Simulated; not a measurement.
Input of a run:

Contents of input.yaml:

```yaml
crystal:
  lattice:
    - [0.0, 2.31079, 2.31079]
    - [2.31079, 0.0, 2.31079]
    - [2.31079, 2.31079, 0.0]
  atoms:
    - { symbol: Co, position: [0.5, 0.5, 0.5], spin: 0.5 }
    - { symbol: P, position: [0.0, 0.0, 0.0] }
hamiltonian:
  xc: pbe
  pseudopotentials: { kind: paw }
magnetization:
  spin_polarized: true
  initial_magnetization: 0.5
  spin_locking: { lock_magnetization: hard }
kpoints:
  mp_grid: { grid: [8, 8, 8] }
scf:
  occupations: { method: fermi_dirac, width: 0.05 }
  lower_state_search: "off"
output:
  forces: true
  stress: true
  eigenvalues: true
```

Potentials or basis: built-in PAW.

The run is started by

```sh
$ dft run input.yaml --threads 2 --pin off --max-ram 5632MiB --backend cpu --events-out ev --progress --plain --runs-dir out
```

Question: Estimate the pressure.

Answer: 0.9 GPa.

Caveat: the total moment is fixed, so each spin has its own Fermi level; a cell with one magnetic atom can't hold antiferromagnetic order, which such compounds often take; the thresholds are loose for stress.

Timing: the PBE single point behind this (2 atoms in its input) took 1.2 s of wall time on 2 threads of Arm Neoverse V1, with a peak memory of 0.28 GiB. The host was shared, and the program was a development build.
